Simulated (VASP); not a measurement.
SnAu: single point with PBE

The system is SnAu.

```
Au Sn
1.0
     8.64400    0.00000    0.00000
    -4.32200    7.48592    0.00000
     0.00000    0.00000    5.52300
Au Sn
8 8
Direct
  0.00000 0.00000 0.00000
  0.00000 0.00000 0.50000
  0.00000 0.50000 0.00000
  0.00000 0.50000 0.50000
  0.50000 0.00000 0.00000
  0.50000 0.00000 0.50000
  0.50000 0.50000 0.00000
  0.50000 0.50000 0.50000
  0.16667 0.33333 0.25000
  0.33333 0.16667 0.75000
  0.16667 0.83333 0.25000
  0.33333 0.66667 0.75000
  0.66667 0.33333 0.25000
  0.83333 0.16667 0.75000
  0.66667 0.83333 0.25000
  0.83333 0.66667 0.75000
```

The cell was built by a generator and isn't the measured one.

```
Program             : VASP 6.6.1
Task                : single point
Functional          : PBE
Potentials or basis : VASP PAW PBE potentials, release 64 (Au, Sn_d)
Cutoff              : 400 eV
k mesh              : 6 × 6 × 6
Occupations         : gaussian, width 0.1 eV
Spin                : no spin polarisation
```

- Pressure: 7.6 GPa
- Largest force: 0.548 eV/Å
- Band gap on the k mesh: none (metal or under the smearing width)

Forces on the atoms (eV/Å):
```
Au   0.000  0.000  0.000
Au   0.000  0.000  0.000
Au   0.000  0.000  0.000
Au   0.000  0.000  0.000
Au   0.000  0.000  0.000
Au   0.000  0.000  0.000
Au   0.000  0.000  0.000
Au   0.000  0.000  0.000
Sn   0.000  0.478  0.268
Sn   0.414  0.239 -0.268
Sn   0.414 -0.239  0.268
Sn   0.000  0.000 -0.028
Sn   0.000  0.000  0.028
Sn  -0.414  0.239 -0.268
Sn  -0.414 -0.239  0.268
Sn   0.000 -0.478 -0.268
```

Stress tensor (GPa, compression positive):
```
7.51 0.00 0.00
0.00 7.51 0.00
0.00 0.00 7.92
```

Levels at points of the mesh, in eV from the Fermi level:
| k point | band 98 | band 99 | band 100 | band 101 | band 102 | band 103 | band 104 | band 105 |
| --- | --- | --- | --- | --- | --- | --- | --- | --- |
| (0.00, 0.00, 0.00) | -1.41 | -1.41 | -1.40 | -1.22 | 0.15 | 0.72 | 0.72 | 0.75 |
| (0.50, 0.00, 0.00) | -1.16 | -0.88 | -0.78 | 0.59 | 0.76 | 1.03 | 1.11 | 1.18 |
| (0.00, 0.00, 0.50) | 0.30 | 0.34 | 0.34 | 0.49 | 0.52 | 1.36 | 1.36 | 1.38 |
| (0.50, 0.00, 0.50) | -1.55 | -1.50 | -1.47 | 1.08 | 1.11 | 1.22 | 1.28 | 1.30 |

Core levels (eV, on the scale of the bands):
| atom | levels |
| --- | --- |
| 1 Au | 1s -80775.1, 2s -14271.8, 2p -12337.9, 3s -3388.5, 3p -2827.8, 3d -2230.4, 4s -746.5, 4p -561.4, 4d -339.9, 4f -94.3, 5s -106.9, 5p -56.1 |
| 2 Au | 1s -80738.4, 2s -14234.7, 2p -12300.9, 3s -3352.1, 3p -2791.4, 3d -2193.7, 4s -719.6, 4p -535.8, 4d -315.5, 4f -70.9, 5s -97.9, 5p -49.2 |
| 3 Au | 1s -80738.4, 2s -14234.7, 2p -12300.9, 3s -3352.0, 3p -2791.4, 3d -2193.7, 4s -719.5, 4p -535.8, 4d -315.4, 4f -70.9, 5s -97.8, 5p -49.1 |
| 4 Au | 1s -80738.4, 2s -14234.7, 2p -12300.9, 3s -3352.0, 3p -2791.4, 3d -2193.7, 4s -719.5, 4p -535.8, 4d -315.4, 4f -70.8, 5s -97.8, 5p -49.1 |
| 5 Au | 1s -80738.4, 2s -14234.7, 2p -12300.9, 3s -3352.0, 3p -2791.4, 3d -2193.7, 4s -719.5, 4p -535.8, 4d -315.4, 4f -70.9, 5s -97.8, 5p -49.1 |
| 6 Au | 1s -80738.4, 2s -14234.7, 2p -12300.9, 3s -3352.0, 3p -2791.4, 3d -2193.7, 4s -719.5, 4p -535.8, 4d -315.4, 4f -70.8, 5s -97.8, 5p -49.1 |

Run time: 11 min on 1 thread of Intel(R) Xeon(R) 6975P-C (Granite Rapids) (shared host), peak memory 0.78 GiB.

The run has no spin-orbit coupling, so splittings on Au are missing.
